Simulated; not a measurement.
## K2PtC6N6: K-39 NMR of the central transition

Cell: a structure deposited in the COD, ions relaxed with PBE at fixed cell.

Space group P-31m (No. 162); a = 7.3928, c = 6.6613 Å, γ = 120.00°.

```
site  Wyckoff  site symmetry       x       y       z
   K       2d            3.2  0.3333  0.6667  0.5000
  Pt       1a           -3.m  0.0000  0.0000  0.0000
   C       6k            ..m  0.2230  0.2230  0.1740
   N       6k            ..m  0.3513  0.3513  0.2751
```

One atom of each set is listed.

The numbers come from a DFT calculation (r2SCAN, plane waves and PAW, scalar-relativistic, 500 eV cutoff, Γ-centred 5×5×5 k-points, Fermi–Dirac smearing 0.05 eV).

K-39 has I = 3/2 and Q = 60.30 mb (Pyykkö 2018); at 35.2 T its Larmor frequency is ν₀ = 70.0 MHz. Only the quadrupole interaction is simulated: positions count from each site's isotropic chemical shift, and J coupling is left out, as are shift anisotropy and dipolar coupling, which fast spinning averages.

Simulated pattern of one K site (fast magic-angle spinning, Gaussian broadening 0.02 kHz):

(offset (kHz), height): (-1.169, 0), (-1.123, 4), (-1.076, 6), (-1.030, 6), (-0.984, 7), (-0.938, 7), (-0.892, 7), (-0.846, 7), (-0.800, 8), (-0.754, 8), (-0.708, 86), (-0.661, 74), (-0.615, 55), (-0.569, 49), (-0.523, 45), (-0.477, 44), (-0.431, 44), (-0.385, 46), (-0.339, 49), (-0.293, 55), (-0.246, 66), (-0.200, 100), (-0.154, 93), (-0.108, 0)

Problem. Which |C_Q| and η does the pattern imply?

Solution. The pattern spans 0.968 kHz before broadening and its centre of gravity is at -0.452 kHz, which fixes P_Q; the places of the horns and steps fix η. That gives P_Q = 1.12 MHz, |C_Q| = 1.12 MHz and η = 0.00. The sign of C_Q can't be read from the pattern.

An axis of threefold or higher order runs through K, so V_zz lies along it and η is zero.

The largest force is 0.9 eV/Å, so the atoms aren't at the calculated equilibrium and relaxing them would move these values. The database entry as given showed forces above 3 eV/Å or a pressure above 30 GPa, though relaxing it moves no atom far.

Timing: the run behind this (15 atoms in its input) took 74 s of wall time on one thread of Arm Neoverse V1, with a peak memory of 1.3 GiB. Command: `dft run input.yaml --threads 1 --pin off --max-ram 3072MiB --backend cpu --events-out ev --progress --plain --runs-dir out`. The host was shared, and the program was a development build.
